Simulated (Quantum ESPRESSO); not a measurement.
**Si2W under changes of volume**

One of the cells (15.829 Å³/atom); the others are scaled copies at fixed shape and fractional positions:

```xyz
3
Lattice="0.0000 2.8742 2.8742 2.8742 0.0000 2.8742 2.8742 2.8742 0.0000" Properties=species:S:1:pos:R:3 pbc="T T T"
Si    1.4371    1.4371    1.4371
Si    4.3113    4.3113    4.3113
W     0.0000    0.0000    0.0000
```

The cell was built by a generator and needn't be a form met in nature.

| Item | Value |
| --- | --- |
| Program | Quantum ESPRESSO 7.5 |
| Functional | LDA |
| Potentials or basis | GBRV 1.5 PBE |
| Cutoff | 612 eV |
| Density cutoff | 4898 eV |
| k mesh | 8 × 8 × 8 |
| Occupations | cold, width 0.1 eV |
| Spin | no spin polarisation |

| volume (Å³/atom) | energy over the lowest point (meV/atom) | pressure (GPa) |
| --- | --- | --- |
| 14.879 | 79.82 | 17.9 |
| 15.196 | 47.85 | 13.2 |
| 15.513 | 24.82 | 8.9 |
| 15.829 | 9.90 | 5.0 |
| 16.146 | 2.06 | 1.8 |
| 16.462 | 0.00 | -1.0 |
| 16.779 | ? | ? |

What does the run at 16.779 Å³/atom give?

Energy over the lowest point 3.44 meV/atom; pressure -3.8 GPa.

Worked out: A Birch-Murnaghan fit of order 3 (a polynomial in V^(-2/3)) to the other rows has its minimum at 16.41 Å³/atom with B0 = V·E''(V) = 141 GPa and B' = 6.2. It gives 3.36 meV/atom at 16.779 Å³/atom, against the run's 3.44, and -dE/dV = -2.9 GPa, against -3.8.

Energies are extrapolated to zero smearing.

Caveats: the potentials were made for another functional, which shifts forces and pressure.

Cost: 7 timed runs behind this (LDA single point; inputs of 3 atoms) took 18 to 21 s of wall time each (median 19 s), on one thread of Intel Xeon 6975P-C (Granite Rapids). Launch command: `OMP_NUM_THREADS=1 pw.x -in pw.in > pw.out`. The hosts were shared with other jobs.
